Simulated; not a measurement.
Relaxed sheet of SiSnF$_{2}$ (a trial structure of the chair type):

```
Si Sn F
1.0
     4.44310    0.00000    0.00000
    -2.22155    3.84784    0.00000
     0.00000    0.00000   32.00000
Si Sn F
1 1 2
Direct
  0.33333 0.66667 0.51067
  0.66667 0.33333 0.48976
  0.33333 0.66667 0.56184
  0.66667 0.33333 0.42898
```

Computed with DFT PBE+D3(BJ), scalar-relativistic, plane waves, PAW. Cutoff 420 eV; k points 9×9×1 on the computed 4-atom cell (Γ-centred); Gaussian smearing, width 0.02 eV; no spin polarisation. No periodic images along c.

Atoms relax at each strain; stress is positive in compression. Unstrained: gap 0.40 eV, thickness 4.252 Å.

Question: How does it respond to biaxial strain of -4, -2, +2, +4, +7 %?

Answer:
| strain (%) | ΔE (meV/cell) | σxx (N/m) | σyy (N/m) | gap | thickness (Å) |
| --- | --- | --- | --- | --- | --- |
| -4 | 79.8 | 2.05 | 2.05 | 0.64 eV | 4.321 |
| -2 | 18.9 | 0.93 | 0.93 | 0.58 eV | 4.284 |
| +2 | 16.3 | -0.72 | -0.72 | 0.17 eV | 4.224 |
| +4 | 58.4 | -1.11 | -1.11 | none (metal or semimetal) | 4.196 |
| +7 | 149.3 | -1.52 | -1.52 | none (metal or semimetal) | 4.176 |

An odd mesh misses points on the zone edge, so a gap read on it can be too wide. The smearing is narrow for a metal on this mesh. Gaps are read on the k points sampled, so a band crossing between them can be missed.

Wall time of the runs with 4 atoms in the input, where recorded: PBE+D3(BJ) cell relaxation, 70 s; PBE+D3(BJ) relaxation (5 runs), 72 to 90 s each. They ran on one thread (processor not recorded). Each time covers all that its run computed. The program was a development build.
